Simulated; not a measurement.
Rb₃Sb: levels along high-symmetry lines

```yaml
crystal:
  lattice:
    - [0.00000, 4.48316, 4.48316]
    - [4.48316, 0.00000, 4.48316]
    - [4.48316, 4.48316, 0.00000]
  atoms:
    - { symbol: Sb, position: [0.00000, 0.00000, 0.00000] }
    - { symbol: Rb, position: [0.50000, 0.50000, 0.50000] }
    - { symbol: Rb, position: [0.25000, 0.25000, 0.25000] }
    - { symbol: Rb, position: [0.75000, 0.75000, 0.75000] }
```

Atom numbers follow the list: Sb1, Rb2, Rb3, Rb4.

The conventional cell has a = 8.966 Å, b = 8.966 Å, c = 8.966 Å, α = 90.00°, β = 90.00°, γ = 90.00°. Around Sb (atom 1) lie 8 Rb at 3.88 Å. Around Rb (atom 2) lie 8 Rb at 3.88 Å. Rb (atom 3) is surrounded by 4 Sb at 3.88 Å and 4 Rb at 3.88 Å.

The cell was built from the D03 type and relaxed in the same program, and has space group Fm-3m; it needn't be a known or the stable phase.

Spin–orbit coupling is left out, though it moves levels of the heavy atoms by tenths of an eV or more.

These are results of DFT, PBE, all-electron LAPW, scalar-relativistic, not measurements.

Settings: a Γ-centred 9×9×9 k mesh, Fermi–Dirac smearing of 0.08 eV, basis error target 1 meV/atom, no spin polarisation.

Points in fractions of the reciprocal vectors of this cell: Γ (0, 0, 0), X (0.5, 0, 0.5), U (0.625, 0.25, 0.625), K (0.375, 0.375, 0.75), L (0.5, 0.5, 0.5), W (0.5, 0.25, 0.75). The path joins them by straight lines in the order Γ–X–U–K–Γ–L–W–X; legs that retrace an earlier one aren't tabulated. Energies are in eV from the top of the valence band.

Problem. List the levels at W between -14 and 3.5 eV.

Solution. -12.66, -12.62 (×2), -11.74, -11.67, -11.60 (×2), -11.55 (×2), -6.98, -0.57 (×2), -0.18, 1.71, 2.86 (×2).

Problem. List the levels at L between -14 and 3.5 eV.

Solution. -12.63 (×2), -12.62, -11.65 (×3), -11.62, -11.58 (×2), -7.01, -1.05, -0.19 (×2), 2.37, 2.97, 3.37 (×2).

Problem. List the levels at K between -14 and 3.5 eV.

Solution. -12.65 (×2), -12.61, -11.74, -11.65, -11.63, -11.58, -11.56, -11.54, -6.99, -0.74, -0.44, -0.08, 1.73, 2.35.

Problem. What is the band gap?

Solution. 0.42 eV, indirect from X (0.5, 0, 0.5) to Γ.

Timing: the run behind this (4 atoms in its input) took 22 s of wall time on one thread (processor not recorded). The program was a development build.
